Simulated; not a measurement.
This VMo2S6 structure is the end of a relaxation. The cell was found from a structure generator's guess, not taken from experiment.

Computed with an electronic-structure code, DFT PBE, scalar-relativistic, plane waves, PAW. Cutoff 420 eV, Γ-centred mesh, Gaussian smearing, no spin polarisation.

```
V Mo S
1.0
     5.53226    0.00000    0.00000
    -2.76613    4.79108    0.00000
     0.00000    0.00000    7.30132
V Mo S
1 2 6
Cartesian
  0.0000 0.0000 0.0000
  2.7661 1.5970 0.0000
  0.0000 3.1941 0.0000
  -0.9032 1.5644 1.5231
  1.8629 3.2266 1.5231
  1.8065 0.0000 1.5231
  -0.9032 1.5644 5.7782
  1.8629 3.2266 5.7782
  1.8065 0.0000 5.7782
```

Formation energies are uncorrected and refer to the elements' standard structures at the same level.

Task: Find its symmetry and describe it.

Result: P-62m (No. 189). Conventional cell: a = 5.532 Å, c = 7.301 Å. V has 6 S at 2.36 Å and 6 Mo at 3.19 Å; Mo has 6 S at 2.41 Å, 3 V at 3.19 Å and 3 Mo at 3.19 Å; S is surrounded by 1 V at 2.36 Å and 2 Mo at 2.41 Å.

Task: How far does it lie from the elements in energy?

Result: −0.87 eV/atom. Whether it is stable depends on the other phases of the system, which aren't compared here.

Task: Is it a metal?

Result: Yes, bands cross the Fermi level on the 12×12×6 mesh.

The last run used a 12×12×6 mesh (in the run's order of axes) for its 9-atom cell and Gaussian smearing of 0.10 eV. Weakly bound directions are ill-defined at this level, which has no dispersion term. An odd number of electrons in the primitive cell allows no gap without spin; a larger cell or a magnetic state could open one. No Hubbard U is applied to the 3d shell of V. The reference form of S is held partly by dispersion forces, which this level lacks. Trial moments died out on the coarse mesh, so the last step has no spin; another magnetic start might hold. Symmetry constrained the relaxation, so the result can be a saddle point.

Wall time of the runs with 9 atoms in the input, where recorded: PBE single point, 30 s; PBE cell relaxation (3 runs), 16 s to 9.3 min each. They ran on one thread of Intel Xeon 6975P-C (Granite Rapids). Launch command: `dft run input.yaml --threads 1 --pin off --max-ram 2560MiB --backend cpu --events-out ev --progress --plain --runs-dir out`. This isn't a like-for-like benchmark. The hosts were shared with other jobs. The program was a development build.
